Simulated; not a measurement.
CuPb:

```xyz
2
Lattice="3.5147 0.0000 0.0000 -1.7573 3.0438 0.0000 0.0000 0.0000 3.4291" Properties=species:S:1:pos:R:3 pbc="T T T"
Cu    0.0000    2.0292    0.0000
Pb    1.7573    1.0146    1.7146
```

The cell was built by a generator and needn't be a form met in nature.

| Quantity | Value |
| --- | --- |
| Program | unnamed code |
| Task | single point |
| Functional | PBE |
| Potentials or basis | all-electron LAPW, scalar-relativistic |
| Cutoff | 286 eV (chosen from the basis error) |
| Basis error allowed | 0.001 eV/atom |
| k mesh | 9 × 9 × 8 |
| Occupations | fermi-dirac, width 0.05 eV |
| Spin | no spin polarisation |

On this cell: pressure 19.4 GPa; largest force under 0.003 eV/Å; band gap on the k mesh none (metal or under the smearing width).

The same run follows on a disturbed copy (atoms moved at random, drawn with an rms of 0.05 Å):

```
Cu Pb
1.0
     3.51469    0.00000    0.00000
    -1.75734    3.04381    0.00000
     0.00000    0.00000    3.42910
Cu Pb
1 1
Cartesian
  -0.0167 2.0661 -0.0124
  1.7195 0.9873 1.7225
```

What does the disturbed cell give?

The energy (extrapolated to zero smearing) moves by +6.3 meV/atom; pressure 19.6 GPa; largest force 0.362 eV/Å; band gap on the k mesh none (metal or under the smearing width).

Forces on the atoms (eV/Å):
```
Cu  -0.082 -0.320  0.147
Pb   0.082  0.320 -0.147
```

Stress tensor (GPa, compression positive):
```
16.36 -0.57 -0.04
-0.57 19.77 -0.14
-0.04 -0.14 22.55
```

Caveats: so large a pressure means that the cell lies far from this level's equilibrium, or that cutoff or potentials fall short (some runs).

Of two timed runs behind this (PBE single point; inputs of 2 atoms), the shorter took 50 s of wall time and the longer 4.6 min, on one thread of Arm Neoverse V2. Launch command: `dft run input.yaml --threads 1 --pin off --max-ram 3072MiB --backend cpu --events-out ev --progress --plain --runs-dir out`. The hosts were shared with other jobs. The program was a development build.
